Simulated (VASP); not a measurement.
Set up this calculation in VASP 6.6.1, as the native input.

* Task: single point
* Functional: PBE
* Potentials or basis: VASP PAW PBE potentials, release 64 (Br, Tl_d)
* Cutoff: 520 eV
* k mesh: 2 × 2 × 4
* Occupations: fermi-dirac, width 0.05 eV
* Spin: no spin polarisation
* Dipole correction: no
* Further INCAR settings: ALGO = Fast; EDIFF = 1e-06; NBANDS = 50

The structure of TlBr (a cell with a defect) lies in POSCAR:

```
TlBr
1.0
    7.9408000000      4.0117820000      0.1221220000
   -0.0678750000      8.1593140000      0.0866930000
    0.0393880000      0.0433460000      4.0029360000
Br Tl
4 4
Direct
    0.0063144723      0.0252514184     -0.0059414533
    0.2761270916      0.1138526549      0.4338057314
    0.7006914293      0.3868380493      0.5198316961
    0.7952155491      0.8445527402      0.5288510423
    0.0069553303      0.4817983408      0.9526550156
    0.5099787153      0.2165399739      0.9788429991
    0.5232853976      0.7253840635      0.0042845102
    0.2456497009      0.6222498598      0.4941622999
```

The cell was built by a generator and needn't be a form met in nature.

These files were run (other wordings do the same):

INCAR

```
PREC = Accurate
ENCUT = 520
EDIFF = 1E-6
ISMEAR = -1
SIGMA = 0.05
LREAL = False
LASPH = True
NELM = 100
ALGO = Fast
ISIF = 2
LWAVE = False
LCHARG = False
GGA = PE
NBANDS = 50
```

KPOINTS

```
regular mesh
0
Gamma
  2 2 4
```

Potentials or basis: VASP PAW PBE potentials, release 64 (Br, Tl_d).

Launch:

```sh
$ cat potpaw_PBE.64/Br/POTCAR potpaw_PBE.64/Tl_d/POTCAR > POTCAR
$ mpirun -np 1 vasp_std > vasp.out
```

It gave:

```
Pressure               : 0.4 GPa
Largest force          : 1.047 eV/Å
Band gap on the k mesh : none (metal or under the smearing width)
```

Caveat: the k mesh is coarse (spacing up to 0.43 Å⁻¹), so the values aren't converged.

Wall time 4.3 min on 1 thread of Intel(R) Xeon(R) Platinum 8375C CPU @ 2.90GHz (Ice Lake) (shared host), peak memory 0.41 GiB.
